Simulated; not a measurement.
# SiO₂ (polar orthorhombic HfO2 sites, Pbcn) by several functionals

All numbers come from a PAW code. Values at 0 K without nuclear motion; spin polarisation is off, and the phase may be a hypothetical one.

The cell is SiO₂ on the sites of polar orthorhombic HfO2 (relaxed group Pbcn); cell and atoms were relaxed with r2SCAN. The symmetry is Pbcn (No. 60, orthorhombic); conventional cell a = 4.071 Å, b = 5.030 Å, c = 4.483 Å, 7.65 Å³ an atom. Si is surrounded by 6 O at 1.76–1.82 Å; O is surrounded by 3 Si at 1.76–1.82 Å.

```yaml
crystal:
  lattice:
    - [5.03003, 0.00000, 0.00000]
    - [0.00000, 4.07146, 0.00000]
    - [0.00000, 0.00000, 4.48294]
  atoms:
    - { symbol: Si, position: [0.09811, 0.25000, 0.20433] }
    - { symbol: Si, position: [0.40189, 0.25000, 0.70433] }
    - { symbol: Si, position: [0.59811, 0.75000, 0.20433] }
    - { symbol: Si, position: [0.90189, 0.75000, 0.70433] }
    - { symbol: O, position: [0.36793, 0.01881, 0.37394] }
    - { symbol: O, position: [0.13207, 0.01881, 0.87394] }
    - { symbol: O, position: [0.63207, 0.51881, 0.53472] }
    - { symbol: O, position: [0.86793, 0.51881, 0.03472] }
    - { symbol: O, position: [0.36793, 0.48119, 0.03472] }
    - { symbol: O, position: [0.13207, 0.48119, 0.53472] }
    - { symbol: O, position: [0.86793, 0.98119, 0.37394] }
    - { symbol: O, position: [0.63207, 0.98119, 0.87394] }
```

Relaxed lattice by functional, symmetry kept:
```csv
functional,k mesh,a (Å),b (Å),c (Å),volume (Å³/atom)
PBE,6×6×6,4.115,5.082,4.526,7.89
r2SCAN,4×6×6,4.071,5.030,4.483,7.65
PBEsol,4×6×6,4.082,5.041,4.496,7.71
```

Band edges at fixed r2SCAN geometry:
```json
{"level": "PBE", "k mesh": "6×6×6", "gap (eV)": "5.81", "kind": "direct", "edges": "Γ", "least direct gap (eV)": "5.81"}
{"level": "r2SCAN", "k mesh": "6×6×6", "gap (eV)": "6.75", "kind": "direct", "edges": "Γ", "least direct gap (eV)": "6.75"}
{"level": "HSE06", "k mesh": "4×4×4", "gap (eV)": "7.86", "kind": "direct", "edges": "Γ", "least direct gap (eV)": "7.86"}
{"level": "PBE0", "k mesh": "4×4×4", "gap (eV)": "8.63", "kind": "direct", "edges": "Γ", "least direct gap (eV)": "8.63"}
```
PBE: smearing of 0.02 eV; the others have fixed occupations.
Wave cutoffs: 420 eV, 500 eV (r2SCAN).
Points off the special ones are mesh points or PBE's searched band edges, reused at the other levels.

The HSE06 gap is direct at Γ: 7.86 eV.

r2SCAN covers 46 % of the step from PBE to HSE06. All these functionals give a gap of the same kind, direct.

The meshes of the hybrids are coarse, so their gaps aren't converged to the digits shown.

Wall time of the runs with 12 atoms in the input: PBE band structure, 2.3 s; r2SCAN single point, 4.7 s; r2SCAN relaxation, 5.3 s; PBEsol relaxation, 7.4 s; PBE relaxation, 15 s; HSE06 single point, 30 s; PBE0 single point, 37 s. They ran on one NVIDIA H100 GPU, with 2 threads of AMD EPYC 7R13 (Zen 3). Each time covers all that its run computed. The hosts were shared, so the times are rough. The program was a development build.
